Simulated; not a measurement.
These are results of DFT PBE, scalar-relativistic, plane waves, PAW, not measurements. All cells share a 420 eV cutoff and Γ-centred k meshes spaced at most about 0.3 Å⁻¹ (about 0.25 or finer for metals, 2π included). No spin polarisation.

The zero of energy is the elements' standard structures at the same level; no fitted shifts are applied.

Temperature and zero-point effects are left out. These runs have no spin–orbit coupling, which can matter for Hf.

Other known phases may be missing.

Task: Which compounds of Ba and Hf are stable? The compositions tried were Ba3Hf, Ba2Hf, BaHf, BaHf2.

Result: Not one of these. All lie above the elements, the nearest, Ba3Hf, by 0.626 eV/atom.
